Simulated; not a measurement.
AgAt (space group Fm-3m, from a cell of AgI)

Computed with an electronic-structure code (plane waves, PAW, 600 eV cutoff): PBE, scalar-relativistic, no spin polarisation, Γ-centred 10×10×10 mesh, 0.05 eV Gaussian smearing; PAW files: the program's generated set soft_2.

```
Ag At
1.0
     0.00000    3.15503    3.15503
     3.15503    0.00000    3.15503
     3.15503    3.15503    0.00000
Ag At
1 1
Cartesian
  0.0000 0.0000 0.0000
  3.1550 3.1550 3.1550
```

The cell came from substitution into a structure type; whether the compound takes it is for experiment to say.

The geometry was relaxed with PBE and stays fixed; the gap of the first row includes a band path, the others are on their meshes. A negative pressure means that the level wants a smaller cell.

| level | k-mesh | gap (eV) | P (GPa) | rough cost (core-min) |
| --- | --- | --- | --- | --- |
| PBE | 10×10×10 | metal | 0.0 | – |
| PBEsol | 10×10×10 | metal | -2.9 | 0.25 |

Problem. One more run on this cell gave a gap of 0.56 eV, a pressure of -0.5 GPa. Which level was it?
A. LDA (10×10×10)
B. PBE with spin–orbit coupling (10×10×10)
C. HSE06 (6×6×6)
D. r²SCAN (10×10×10)

Solution. D.

Problem. One more run on this cell gave a gap of 0.93 eV, a pressure of -0.1 GPa. Which level was it?
A. LDA (10×10×10)
B. r²SCAN (10×10×10)
C. PBE with spin–orbit coupling (10×10×10)
D. HSE06 (6×6×6)

Solution. D.

The levels offered and not asked for:
```tsv
level	k-mesh	gap (eV)	P (GPa)	rough cost (core-min)
PBE with spin–orbit coupling	10×10×10	metal	0.5	1.4
LDA	10×10×10	metal	-4.7	0.24
```

**Reading the ladder.**

To first order a pressure P at this geometry moves the equilibrium volume by ΔV/V ≈ P/B0, with B0 = 33 GPa from PBE's equation of state: PBE with spin–orbit coupling 0.55/33.3 = +1.7 %, about 31.9 Å³/atom; r²SCAN −0.48/33.3 = −1.5 %, about 30.9 Å³/atom; PBEsol −2.93/33.3 = −8.8 %, about 28.6 Å³/atom (from 31.41). These are estimates, not relaxations, and those over 6 % overshoot where the cell shrinks, since it stiffens.

The pressures rise from LDA over PBEsol to PBE. The gradient terms favour an uneven density and so weaken the binding; PBEsol's are smaller than PBE's, and LDA has none.

A gap on the mesh alone may close between its points.

The hybrid's mesh is coarser. The hybrid's pressure is less tightly converged. Pressures are a third of the stress tensor's trace; costs are rough, on shared cores.
